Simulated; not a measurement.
**Notes on ThOs2**

```
Os Th
1.0
     0.00000    3.85619    3.85619
     3.85619    0.00000    3.85619
     3.85619    3.85619    0.00000
Os Th
4 2
Direct
  0.62500 0.62500 0.62500
  0.12500 0.62500 0.62500
  0.62500 0.62500 0.12500
  0.62500 0.12500 0.62500
  0.00000 0.00000 0.00000
  0.25000 0.25000 0.25000
```

Level: LDA, with U = 2.98 eV and J = 0.98 eV on Os d (all-electron-ortho-atomic projectors), non-collinear spin; 420 eV; 5×5×5 Γ-centred mesh; fermi-dirac occupations (width 0.1 eV); the program, fixed geometry.

The state carries no moments; the state need not be the lowest.

Task: Are the atoms at rest?

Result: The forces vanish by the symmetry of the sites.

Task: Give the Bader charges.

Result: Bader charges in e: Th +1.53, Os -0.77. In the mean Th gives up most and Os takes most.

Task: Is the cell too large or too small?

Result: The pressure is -10.0 GPa (compression positive), so with the atoms held at these fractions the cell would first shrink.

Task: Is there a gap?

Result: It is a metal, with about 4.7 states/eV a cell as the mean within 0.25 eV of the Fermi level, mostly Os d (73 %) and Th d (17 %).

Task: Describe some of the short contacts.

Result: Os–Os at 2.73 Å: least valence density 0.44 e/Å³ and ELF 0.37 there. Os–Th at 3.20 Å: least valence density 0.24 e/Å³ and ELF 0.23 there. Th–Th at 3.34 Å: least valence density 0.15 e/Å³ and ELF 0.07 there. These are pseudo-fields; inside the PAW spheres they differ from the all-electron ones.

Origin: a known structure type with other elements, at an estimated volume, so it need not be a known compound.

The run behind this (6 atoms in its input) took 3.8 min of wall time on 2 threads (processor not recorded). The program was a development build.
